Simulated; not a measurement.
Theory: DFT PBE, scalar-relativistic, plane waves, PAW. Cutoff 420 eV, Γ-centred meshes of about 0.25 Å⁻¹ or finer for metals and 0.3 Å⁻¹ for insulators (2π included), Gaussian smearing. No spin polarisation.

Temperature and zero-point effects are left out.

Two forms of BC₇ were relaxed alike.

1.

```yaml
crystal:
  lattice:
    - [5.03954, 0.00000, 0.00000]
    - [-2.51977, 4.36437, 0.00000]
    - [0.00000, 0.00000, 8.51831]
  atoms:
    - { symbol: B, position: [0.33333, 0.66667, 0.25000] }
    - { symbol: B, position: [0.66667, 0.33333, 0.75000] }
    - { symbol: C, position: [0.50474, 0.49526, 0.25000] }
    - { symbol: C, position: [0.33717, 0.16858, 0.25000] }
    - { symbol: C, position: [0.50474, 0.00948, 0.25000] }
    - { symbol: C, position: [0.00000, 0.00000, 0.25000] }
    - { symbol: C, position: [0.83142, 0.16858, 0.25000] }
    - { symbol: C, position: [0.83142, 0.66283, 0.25000] }
    - { symbol: C, position: [0.99052, 0.49526, 0.25000] }
    - { symbol: C, position: [0.49526, 0.50474, 0.75000] }
    - { symbol: C, position: [0.00948, 0.50474, 0.75000] }
    - { symbol: C, position: [0.00000, 0.00000, 0.75000] }
    - { symbol: C, position: [0.16858, 0.83142, 0.75000] }
    - { symbol: C, position: [0.16858, 0.33717, 0.75000] }
    - { symbol: C, position: [0.66283, 0.83142, 0.75000] }
    - { symbol: C, position: [0.49526, 0.99052, 0.75000] }
```

2.

```yaml
crystal:
  lattice:
    - [2.51462, 0.00000, 0.00000]
    - [0.00000, 2.51462, 0.00000]
    - [0.00000, 0.00000, 7.50000]
  atoms:
    - { symbol: B, position: [0.00000, 0.00000, 0.00000] }
    - { symbol: C, position: [0.50000, 0.50000, 0.25852] }
    - { symbol: C, position: [0.50000, 0.00000, 0.38111] }
    - { symbol: C, position: [0.50000, 0.50000, 0.74148] }
    - { symbol: C, position: [0.00000, 0.50000, 0.61889] }
    - { symbol: C, position: [0.50000, 0.00000, 0.85694] }
    - { symbol: C, position: [0.00000, 0.00000, 0.50000] }
    - { symbol: C, position: [0.00000, 0.50000, 0.14306] }
```

Problem. Which would you expect to be lower, and how large is the difference?

Solution. Cell 1 is lower, by 35 meV/atom. Cell 1 has space group P6_3/mmc (No. 194), 11.7 Å³/atom and no gap on its mesh; cell 2 has B and C ordered on diamond sites, space group P-4m2 (No. 115), 5.9 Å³/atom and no gap. Counting C atoms around B (those within 1.25 times the shortest such distance or 1.15 times the sum of covalent radii, 1.27 where that leaves under three), cell 1 has B 3 and cell 2 has B 4. Cell 1 and cell 2 both hold C–C nets. Even the lower one lies +0.16 eV/atom against the reference forms of the elements (uncorrected), so neither is stable at this level. Both come from trial cells of a structure search, whose lowest cell (P6/mmm, 11.9 Å³/atom) lies 31 meV/atom below the lower of the two.

Weakly bound directions are ill-defined at this level, which has no dispersion term (P6_3/mmc), and this can change margins and order among such cells. In P-4m2 an odd number of electrons in the primitive cell allows no gap without spin; a larger cell or a magnetic state could open one. Trial moments fell under 0.15 μB along the way in P6_3/mmc and P-4m2; another start might hold them. Cells relaxed within their symmetry can be saddle points. Some structure types and database cells were kept out of the candidates from the start, so a known form may be missing.

Wall times with 8 to 16 atoms in the input, where recorded: PBE single point (4 runs), 13 to 24 s each; PBE cell relaxation (3 runs), 21 to 55 s each. They ran on one thread of Arm Neoverse V2. Launch command: `dft run input.yaml --threads 1 --pin off --max-ram 2560MiB --backend cpu --events-out ev --progress --plain --runs-dir out`. This isn't a like-for-like benchmark. The hosts were shared with other jobs. The program was a development build.
